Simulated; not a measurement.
The calculation used DFT PBE, scalar-relativistic, plane waves, PAW. All cells share a 420 eV cutoff and Γ-centred k meshes spaced at most about 0.3 Å⁻¹ (about 0.25 or finer for metals, 2π included). No spin polarisation.

These are static total energies at zero pressure.

Question: Order these relaxed structures of Ta2H3 by energy, lowest first, with the energy over the lowest of them.
1. Space group Pm-3m (No. 221), cubic, a = 3.572 Å. Ta on its first site is surrounded by 12 H at 2.53 Å and 8 Ta at 3.09 Å; Ta on its second site is surrounded by 6 H at 1.79 Å and 8 Ta at 3.09 Å; around H lie 2 Ta at 1.79 Å, 4 Ta at 2.53 Å and 8 H at 2.53 Å.
2. Space group P4/mmm (No. 123), tetragonal, a = 3.885 Å, c = 3.355 Å. Ta on its first site is surrounded by 8 H at 2.57 Å and 4 Ta at 2.75 Å; Ta on its second site is surrounded by 2 H at 1.68 Å, 8 H at 2.57 Å and 4 Ta at 2.75 Å; around H on a site of symmetry mmm lie 2 H at 1.94 Å and 8 Ta at 2.57 Å; H on a site of symmetry 4/mmm is surrounded by 2 Ta at 1.68 Å and 4 H at 1.94 Å.

Answer: 1 (0 meV/atom), 2 (574 meV/atom). Counting H atoms around Ta (those within 1.25 times the shortest such distance or 1.15 times the sum of covalent radii, 1.27 where that leaves under three; a slash parts the counts of unlike sites): cell 1 has Ta 6/12; cell 2 has Ta 2/8. Both come from invented guesses. The lowest form computed isn't among them: it has the La2O3 (A sesquioxide) type, space group P-3m1 (No. 164), 8.7 Å³/atom and lies 0.40 eV/atom below the best shown. Even the lowest of the cells shown lies +0.32 eV/atom against the elements.

Spin–orbit coupling, which can matter for Ta, is left out. With hydrogen, zero-point motion can shift such differences by 10 meV/atom or more. Cells relaxed within their symmetry can be saddle points. Some types were kept out of the candidates beforehand, so the set may lack a known form.
